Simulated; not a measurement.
**Two states of VO**

```xyz
4
Lattice="2.1437 2.1437 0.0000 -2.1437 2.1437 0.0000 0.0000 0.0000 4.2875" Properties=species:S:1:pos:R:3 pbc="T T T"
V     0.0000    0.0000    0.0000
V     0.0000    2.1437    2.1437
O     0.0000    0.0000    2.1437
O     0.0000    2.1437    0.0000
```

The numbers come from plane-wave PAW DFT: PBE, with U_eff = 6.24 eV on V d (all-electron-ortho-atomic projectors), 420 eV, 7×7×5 Γ-centred k points, fermi-dirac occupations (width 0.1 eV). Nothing was relaxed.

State A: no moments (no spin polarisation). State B: V1 up, V2 down (collinear spin).

Q: Compare the two self-consistent states.

A: State B is lower by 1562.0 meV an atom at zero smearing; in free energy at this smearing B lies -1554.2 meV an atom from A.

| state | free energy (meV/atom) | largest moment in a small sphere (μB) | net moment (μB/cell) | gap on mesh (eV) | pressure (GPa) | largest force (eV/Å) |
| --- | --- | --- | --- | --- | --- | --- |
| A | 1554.2 | 0.00 | 0.00 | metal | 12.6 | 0.00 |
| B | 0.0 | 2.26 | 0.00 | 3.60 | 25.0 | 0.00 |

Origin: a known structure type with other elements, at an estimated volume, so it need not be a known compound. Caveats: atoms or cell far from equilibrium.

Run times: of two timed runs behind this (inputs of 4 atoms), the shorter took 24 s of wall time and the longer 40 s, on one thread (processor not recorded). The program was a development build.
